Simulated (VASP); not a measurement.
**BaZrS3: single point with PBE**

Crystal: BaZrS3.

```xyz
5
Lattice="5.0427 0.0000 0.0000 0.0000 5.0427 0.0000 0.0000 0.0000 5.0427" Properties=species:S:1:pos:R:3 pbc="T T T"
Ba    0.0000    0.0000    0.0000
Zr    2.5214    2.5214    2.5214
S     2.5214    2.5214    0.0000
S     2.5214    0.0000    2.5214
S     0.0000    2.5214    2.5214
```

Measurements of this composition are mostly on another form, of space group No. 62.

- Program: VASP 6.6.1
- Task: single point
- Functional: PBE
- Potentials or basis: VASP PAW PBE potentials, release 64 (Ba_sv, Zr_sv, S)
- Cutoff: 520 eV
- k mesh: 4 × 4 × 4
- Occupations: gaussian, width 0.05 eV
- Spin: no spin polarisation
- Dipole correction: no
- Further INCAR settings: ALGO = Fast; EDIFF = 1e-06; NBANDS = 28

```json
{
 "Pressure": "0.2 GPa",
 "Band gap on the k mesh": "0.48 eV, indirect (least direct gap 0.88 eV)"
}
```

Levels at points of the mesh, in eV from the valence-band top:
| k point | band 18 | band 19 | band 20 | band 21 | band 22 | band 23 |
| --- | --- | --- | --- | --- | --- | --- |
| (0.00, 0.00, 0.00) | -0.40 | -0.40 | -0.40 | 0.48 | 0.48 | 0.48 |
| (0.50, 0.00, 0.00) | -1.88 | -0.78 | -0.78 | 0.67 | 2.77 | 2.89 |
| (0.50, 0.50, 0.00) | -1.66 | -1.66 | -0.11 | 2.85 | 2.85 | 3.07 |
| (0.50, 0.50, 0.50) | 0.00 | 0.00 | 0.00 | 3.57 | 3.57 | 3.57 |

Run time: 72 s on 1 thread of AMD EPYC 9R45 96-Core Processor (Zen 5), with other jobs on the host, peak memory 0.23 GiB.

Caveat: spin-orbit coupling is left out, which moves the levels of the heavy elements. As with any semilocal functional, this PBE gap is likely too small.
